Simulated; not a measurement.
**LaN (zincblende): the band gap by level of theory**

All numbers come from a plane-wave code. These are computed values for a non-magnetic cell that may be hypothetical; none is a measurement.

Structure: LaN built on the zincblende prototype, at its r2SCAN minimum. The symmetry is F-43m (No. 216, cubic); a = 5.605 Å in the conventional setting, 22.01 Å³ an atom. Around La lie 4 N at 2.43 Å; around N lie 4 La at 2.43 Å.

```
CELL_PARAMETERS angstrom
0.00000 2.80238 2.80238
2.80238 0.00000 2.80238
2.80238 2.80238 0.00000
ATOMIC_POSITIONS crystal
La 0.00000 0.00000 0.00000
N 0.25000 0.25000 0.25000
```

On this one geometry the levels give:
```
       level  k mesh  gap (eV)      kind  edges  least direct gap (eV)        rough cost
         LDA   8×8×8      1.00  indirect  X → Γ                   2.13  2.7 core-seconds
         PBE   8×8×8      1.17  indirect  X → Γ                   2.26    4 core-seconds
     PBE+SOC   8×8×8      1.09  indirect  X → Γ                   2.17   12 core-seconds
      r2SCAN   8×8×8      1.51  indirect  X → Γ                   2.51    7 core-seconds
       HSE06   6×6×6      2.17  indirect  X → Γ                   3.20  2.4 core-minutes
   HSE06+SOC   4×4×4      2.08  indirect  X → Γ                   3.11    4 core-minutes
    DDH-PBE0   6×6×6      2.00  indirect  X → Γ                   3.06  2.4 core-minutes
        PBE0   6×6×6      2.85  indirect  X → Γ                   3.91  2.4 core-minutes
Hartree-Fock   6×6×6      8.40  indirect  X → Γ                   9.43  2.5 core-minutes
```
PBE, PBE+SOC: smearing of 0.02 eV; the others have fixed occupations.
Wave cutoffs: 420 eV, 500 eV (r2SCAN). Set aside, since their points miss a band edge that the other levels read or their mesh is too coarse: LC-ωPBE.
Costs come from shared machines and give only the order; PBE's includes the band path. The runs had 2 threads of Arm Neoverse V1 (shared host).

The HSE06 gap is indirect, 2.17 eV (X to Γ), below the direct gap of 3.20 eV at X. Spin-orbit coupling changes the PBE gap by -0.08 eV, to 1.09 eV; at Γ the threefold valence level splits into a fourfold and a twofold level 0.003 eV apart, the fourfold one on top.

r2SCAN covers 34 % of the step from PBE to HSE06, while HSE06 needs about 22 times r2SCAN's cost (on a coarser mesh). All these functionals give a gap of the same kind, indirect.

r2SCAN (ground state on 6×6×6): The clamped-ion dielectric constant comes out as 7.36 in all directions. Born charges, averaged over directions: La +3.68, N -3.68 e. PBE (ground state on 6×6×6): The clamped-ion dielectric constant comes out as 8.07 in all directions. Born charges, averaged over directions: La +3.65, N -3.65 e.

On the PBEsol cell (a = 5.547 Å), with PBEsol: The optical mode at Γ lies at 343 cm⁻¹ without the longitudinal term. With the long-range field the highest mode reaches 513 cm⁻¹. ε∞: 8.46 in all directions. With the ions relaxed, ε⁰ is 18.9 in all directions. Born charges, averaged over directions: La +3.68, N -3.68 e.

Only the levels marked +SOC include spin-orbit coupling.

The meshes of the hybrids are coarse, so their gaps aren't converged to the digits shown.
